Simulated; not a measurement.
Theory: DFT PBE, scalar-relativistic, plane waves, PAW. Settings: cutoff 420 eV, Γ-centred meshes spaced at most about 0.3 Å⁻¹, and about 0.25 Å⁻¹ or finer for metals (2π included), Gaussian smearing. No spin polarisation.

These are static total energies at zero pressure.

Two forms of Cu₄Ru were relaxed alike.

A.

```cif
data_structure
_symmetry_space_group_name_H-M 'P-3m1'
_symmetry_Int_Tables_number 164
_cell_length_a 2.6310
_cell_length_b 2.6310
_cell_length_c 31.3474
_cell_angle_alpha 90.000
_cell_angle_beta 90.000
_cell_angle_gamma 120.000
_cell_volume 187.92
loop_
_atom_site_label
_atom_site_type_symbol
_atom_site_symmetry_multiplicity
_atom_site_Wyckoff_symbol
_atom_site_fract_x
_atom_site_fract_y
_atom_site_fract_z
_atom_site_occupancy
Cu1 Cu 2 d 0.33333 0.66667 0.27103 1
Cu2 Cu 2 d 0.66667 0.33333 0.33645 1
Cu3 Cu 2 d 0.66667 0.33333 0.13994 1
Cu4 Cu 2 d 0.33333 0.66667 0.46728 1
Cu5 Cu 2 c 0.00000 0.00000 0.79452 1
Cu6 Cu 2 c 0.00000 0.00000 0.59816 1
Ru1 Ru 2 d 0.33333 0.66667 0.06919 1
Ru2 Ru 1 a 0.00000 0.00000 0.00000 1
```

B.

```cif
data_structure
_symmetry_space_group_name_H-M 'I4/mmm'
_symmetry_Int_Tables_number 139
_cell_length_a 2.5773
_cell_length_b 2.5773
_cell_length_c 18.6623
_cell_angle_alpha 90.000
_cell_angle_beta 90.000
_cell_angle_gamma 90.000
_cell_volume 123.97
loop_
_atom_site_label
_atom_site_type_symbol
_atom_site_symmetry_multiplicity
_atom_site_Wyckoff_symbol
_atom_site_fract_x
_atom_site_fract_y
_atom_site_fract_z
_atom_site_occupancy
Cu1 Cu 4 e 0.50000 0.50000 0.29799 1
Cu2 Cu 4 e 0.00000 0.00000 0.39519 1
Ru1 Ru 2 a 0.00000 0.00000 0.00000 1
```

Task: Which would you expect to be lower, and how large is the difference?

Result: A is lower, by 80 meV/atom. A has Cu and Ru ordered on fcc sites, space group P-3m1 (No. 164), 12.5 Å³/atom and no gap on its mesh; B has Cu and Ru ordered on fcc sites, space group I4/mmm (No. 139), 12.4 Å³/atom and no gap. Even the lower one lies +0.06 eV/atom against the reference forms of the elements (uncorrected), so neither is stable at this level. In A, Cu on its first site is surrounded by 12 Cu at 2.55–2.63 Å; around Cu on its second site lie 12 Cu at 2.55–2.63 Å; around Ru on a site of symmetry 3m lie 9 Ru at 2.63–2.65 Å and 3 Cu at 2.69 Å; 5 more sites not described. In B, Cu on its first site has 12 Cu at 2.56–2.58 Å; Cu on its second site is surrounded by 8 Cu at 2.57–2.58 Å and 4 Ru at 2.67 Å; around Ru lie 4 Ru at 2.58 Å and 8 Cu at 2.67 Å. Both come from invented guesses.

Cells relaxed within their symmetry can be saddle points.
